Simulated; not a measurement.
Crystal: GePd.

```
CELL_PARAMETERS angstrom
3.17167 0.00000 0.00000
0.00000 3.17167 0.00000
0.00000 0.00000 3.17167
ATOMIC_POSITIONS crystal
Ge 0.00000 0.00000 0.00000
Pd 0.50000 0.50000 0.50000
```

The cell was built by a generator and needn't be a form met in nature.

Base run:

- Program: an electronic-structure code
- Functional: PBE
- Potentials or basis: built-in PAW
- Cutoff: 420 eV (not typed: the program's choice for these potentials)
- k mesh: 8 × 8 × 8
- Occupations: fermi-dirac, width 0.05 eV
- Spin: no spin polarisation
- Hubbard terms: Pd d U = 8 eV

Its results: band gap on the k mesh none (metal or under the smearing width); pressure 4.1 GPa.

Problem. After a change of settings the same cell gave: band gap on the k mesh none (metal or under the smearing width); pressure 2.1 GPa. Which change was it?
A. functional from PBE to BLYP; hubbard terms from Pd d U = 8 eV to none; hubbard projectors from ortho-atomic (the default) to none
B. functional from PBE to PBEsol; hubbard terms from Pd d U = 8 eV to none; hubbard projectors from ortho-atomic (the default) to none
C. hubbard terms from Pd d U = 8 eV to Pd d U = 5 eV
D. functional from PBE to RPBE; hubbard terms from Pd d U = 8 eV to none; hubbard projectors from ortho-atomic (the default) to none

Solution. C.

Caveats: U without spin polarisation on a metal has little footing; the U is typed as a test and isn't derived for this compound.

Timing: 12 timed runs behind this (inputs of 2 atoms) needed 0.65 to 1.6 s of wall time each (median 1.3 s), on 2 threads of Arm Neoverse V2. Of these: PBE single point, 0.65 s; PBE+U single point (6 runs), 1.2 to 1.3 s each; PBEsol band structure, 1.3 s; RPBE band structure, 1.3 s; BLYP band structure, 1.4 s. Each time covers all that its run computed. The hosts were shared with other jobs. The program was a development build.
